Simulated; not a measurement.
**YSb in the antiNiAs structure**

The computed numbers are results of PBE, scalar-relativistic (no spin polarisation) in a plane-wave PAW code at 420 eV, 8×8×6 k-mesh, Gaussian smearing of 0.05 eV; PAW files: the program's generated set soft_2.

```
Y Sb
1.0
     4.43274    0.00000    0.00000
    -2.21637    3.83887    0.00000
     0.00000    0.00000    6.99880
Y Sb
2 2
Cartesian
  0.0000 2.5592 1.7497
  2.2164 1.2796 5.2491
  0.0000 0.0000 0.0000
  0.0000 0.0000 3.4994
```

This is a trial structure; measured cells of the compound in the Crystallography Open Database are in space group Fm-3m (rock salt).

The run above is the reference. The same cell was run again with other input settings; several of them aren't fit for production, so the rows show the settings' effect and aren't properties of the material.

| keys changed | outcome | ΔE (meV/atom) | P (GPa) | gap on the mesh (eV) | cell moment (μB) | largest force component (eV/Å) | SCF iterations | rough core-seconds | new warnings |
| --- | --- | --- | --- | --- | --- | --- | --- | --- | --- |
| none (reference) | converged | 0.0 | 0.0 | metal | – | 0.000 | – | – | – |
| scf.occupations.width: 0.05 → null; scf.occupations.method: "gaussian" → "tetrahedron_uncorrected" | converged | 3.5 | 0.0 | metal | – | 0.000 | 7 | 9 | band table not solved further |
| basis.ecutwfc: 420 → "200 eV" | converged | 5456.6 | 3.0 | metal | – | 0.000 | 8 | 2.9 | cutoff below recommended |
| scf.algorithm: "density_mixing" | converged | 0.0 | 0.0 | metal | – | 0.000 | 7 | 7 | – |

ΔE is the energy with the smearing extrapolated to zero. It is left out where the change alters the Hamiltonian or the spin treatment. The varied runs start from atomic densities (corrected by the program's trained start where that serves), with the default search for lower states unless a row changes it.

Q: What happens with these changes: hamiltonian.xc: "pbe" → "rpbe"?

A: outcome converged, P (GPa) 1.6, gap on the mesh (eV) metal, largest force component (eV/Å) 0.000, SCF iterations 7, rough core-seconds 7.

Changing scf.algorithm only steers the path to self-consistency, so the energy stays within 0.5 meV/atom.

3 further runs (cut off, refused for memory, with changed atoms or starts, or in doubt) are left out.

Of the reference: No spin–orbit coupling, a notable omission for heavy elements.

Hardware used for the timed runs behind this: 2 threads of Arm Neoverse V2. The hosts were shared with other jobs. The program was a development build.
